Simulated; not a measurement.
Single sheet of Mo$_{2}$NCl$_{2}$ (a trial structure of the M2XT2 fcc type):

```
Mo N Cl
1.0
     2.96015    0.00000    0.00000
    -1.48007    2.56356    0.00000
     0.00000    0.00000   35.51170
Mo N Cl
2 1 2
Direct
  0.33333 0.66667 0.51730
  0.66667 0.33333 0.44013
  0.00000 0.00000 0.47872
  0.66667 0.33333 0.56862
  0.33333 0.66667 0.38881
```

Method: DFT PBE+D3(BJ), scalar-relativistic, plane waves, PAW. Plane waves to 420 eV, a k mesh through Γ of 12×12×1 on the computed 10-atom cell and Gaussian smearing (0.10 eV); no spin polarisation. The sheet is isolated along c (Coulomb cut-off).

Two copies are stacked at this cell; shifts count in fractions of a and b, turns are about the origin, and heights relax. Binding counts from two free sheets, negative where bound; one atom of each layer keeps its place in the plane.

(1) Order the stackings from most to least strongly bound.
A. Upper layer turned by 180 degrees and shifted by (0.5, 0)
B. Upper layer shifted by (0.5, 0)
C. Upper layer shifted by (0, 0)
D. Upper layer turned by 180 degrees and shifted by (0, 0)
E. Upper layer turned by 180 degrees and shifted by (0.667, 0.333)
F. Upper layer turned by 180 degrees and shifted by (0.333, 0.667)
G. Upper layer shifted by (0.333, 0.667)
H. Upper layer shifted by (0.667, 0.333)

Spin polarisation was left out, and a magnetic state may lie lower.

## Answers

(1) B (-31.1 meV/Å²), C (-28.3 meV/Å²), H (-28.0 meV/Å²), E (-27.9 meV/Å²), F (-27.9 meV/Å²), A (-27.3 meV/Å²), D (-24.2 meV/Å²), G (-23.9 meV/Å²).

Wall times, where recorded: PBE+D3(BJ) cell relaxation (5 atoms), 71 s; PBE+D3(BJ) relaxation (8 runs, 10 atoms), 2.2 to 15 min each. They ran on 4 threads of Arm Neoverse N1. Launch command: `dft run input.yaml --threads 4 --pin off --max-ram 10240MiB --backend cpu --events-out ev --progress --plain --runs-dir out`. Each time covers all that its run computed. The hosts were shared, and the program was a development build.
